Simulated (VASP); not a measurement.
Wanted: the native input for a VASP 6.6.1 run.

| Quantity | Value |
| --- | --- |
| Task | work function |
| Functional | PBE |
| Potentials or basis | VASP PAW PBE potentials, release 64 (Ca_sv, Se) |
| Cutoff | 520 eV |
| k mesh | 6 × 6 × 1 |
| Occupations | gaussian, width 0.03 eV |
| Spin | no spin polarisation |
| Dipole correction | yes |
| Further INCAR settings | ALGO = Normal; EDIFF = 1e-07 |

The structure of CaSe lies in POSCAR:

```
CaSe                                    
1.0
    4.2181464700      0.0000000000      0.0000000000
    0.0000000000      4.2181464700      0.0000000000
    0.0000000000      0.0000000000     30.9480400000
  Ca              Se            
     4     4
Direct
     0.0000000000000000    0.0000000000000000    0.3585119752027642
     0.5000000000000000    0.5000000000000000    0.4505043580851013
     0.0000000000000000    0.0000000000000000    0.5494956419148987
     0.5000000000000000    0.5000000000000000    0.6414880247972358
     0.5000000000000000    0.5000000000000000    0.3534792361279438
     0.0000000000000000    0.0000000000000000    0.4524863541708617
     0.5000000000000000    0.5000000000000000    0.5475136458291381
     0.0000000000000000    0.0000000000000000    0.6465207638720563
```

The cell was built by a generator and needn't be a form met in nature.

These files were run (other wordings do the same):

INCAR

```
PREC = Accurate
ENCUT = 520
EDIFF = 1E-7
ISMEAR = 0
SIGMA = 0.03
LREAL = F
LASPH = T
NELM = 60
ALGO = Normal
ISIF = 2
LWAVE = F
LCHARG = T
LDIPOL = T
IDIPOL = 3
DIPOL = 0.5 0.5 0.500
GGA = PE
LVHAR = T
LVACPOTAV = T
KPAR = 2
```

KPOINTS

```
Automatic mesh
0
Gamma
  6 6 1
```

Potentials or basis: VASP PAW PBE potentials, release 64 (Ca_sv, Se).

Launch:

```sh
$ cat potpaw_PBE.64/Ca_sv/POTCAR potpaw_PBE.64/Se/POTCAR > POTCAR
$ mpirun -np 2 vasp_std > vasp.out
```

It gave:

The largest force is 0.009 eV/Å, the band gap on the k mesh is 2.24 eV, direct and the ionisation potential of the upper face is 4.82 eV.

Wall time 120 s on 2 MPI ranks on Intel(R) Xeon(R) 6975P-C (Granite Rapids) (shared host), peak memory 0.63 GiB a rank.
